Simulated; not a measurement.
## What strain does to LiLaO2 (ordering on rocksalt)

LiLaO2, ordered on the rocksalt lattice (R-3m) with 4 atoms a cell, relaxed with r2SCAN in a plane-wave code. The symmetry is R-3m (No. 166, trigonal); a = 3.631 Å, c = 15.116 Å in the conventional setting, 14.38 Å³ an atom. Around Li lie 6 O at 2.46 Å; around La lie 6 O at 2.43 Å; around O lie 3 La at 2.43 Å and 3 Li at 2.46 Å.

The axes x, y and z are those of this cell:
```
Li La O
1.0
     1.81552    1.04819    5.03883
    -1.81552    1.04819    5.03883
     0.00000   -2.09638    5.03883
Li La O
1 1 2
Cartesian
  1.8155 1.0482 5.0388
  0.0000 0.0000 7.5582
  0.0000 0.0000 3.7434
  0.0000 0.0000 11.3731
```

Unstrained: The PBE gap is indirect, 4.045 eV (L to F), below the direct gap of 4.372 eV at k = (1/4, -3/8, -3/8). The r2SCAN gap is indirect, 4.485 eV (L to F), below the direct gap of 4.838 eV at k = (1/4, -3/8, -3/8). The HSE06 gap is indirect, 5.384 eV (L to F), below the direct gap of 5.812 eV at k = (1/4, -3/8, -3/8). Meshes: PBE 8×8×8, r2SCAN 8×8×8, HSE06 6×6×6. Strains are changes of length per length. After each strain the atoms were relaxed again with r2SCAN in this cell and within any symmetry left, so distortions that break it or need a larger cell weren't tested; points keep the names that they have in the unstrained zone. (Calculated; spin-unpolarised; the phase may be known or hypothetical.)

Changes of the least gap in eV (an overlap counts as a negative gap):
```tsv
strain	volume change (%)	space group	PBE	r2SCAN	HSE06	energy rise, r2SCAN (meV/atom)
uniaxial -5.46 % along z	-5.5	R-3m	-0.025	-0.019	-0.022	8.4
isotropic -5.48 % on every length	-15.6	R-3m	-1.018	-1.046	–	113.1
```

Uniaxial -5.46 % along z, other directions held. HSE06: the gap goes from 5.384 to 5.363 eV (-0.022 eV). Stress change with r2SCAN, compression positive: xx +2.63, yy +2.63, zz +3.48 GPa.

Isotropic -5.48 % on every length. r2SCAN: the gap goes from 4.485 to 3.439 eV (-1.046 eV). Stress change with r2SCAN, compression positive: xx +21.63, yy +21.63, zz +12.16 GPa. For r2SCAN, dE_g/d ln V = 6.2 eV over this step.

The runs are scalar-relativistic, without spin-orbit coupling.

Coordinates of k points refer to the reciprocal vectors of the primitive cell of the runs.

Wall times with 4 atoms in the input: PBE single point (3 runs), 1.4 to 3 s each; r2SCAN single point (3 runs), 3.5 to 6.2 s each; HSE06 single point (2 runs), 2.1 to 3.6 min each. They ran on 4 threads of Arm Neoverse N1 or Arm Neoverse V1. Launch command of the longest: `dft run input.yaml --threads 4 --pin off --max-ram 3686MiB --backend cpu --events-out ev --progress --plain --runs-dir out`. This isn't a like-for-like benchmark. The hosts were shared, and the program was a development build.
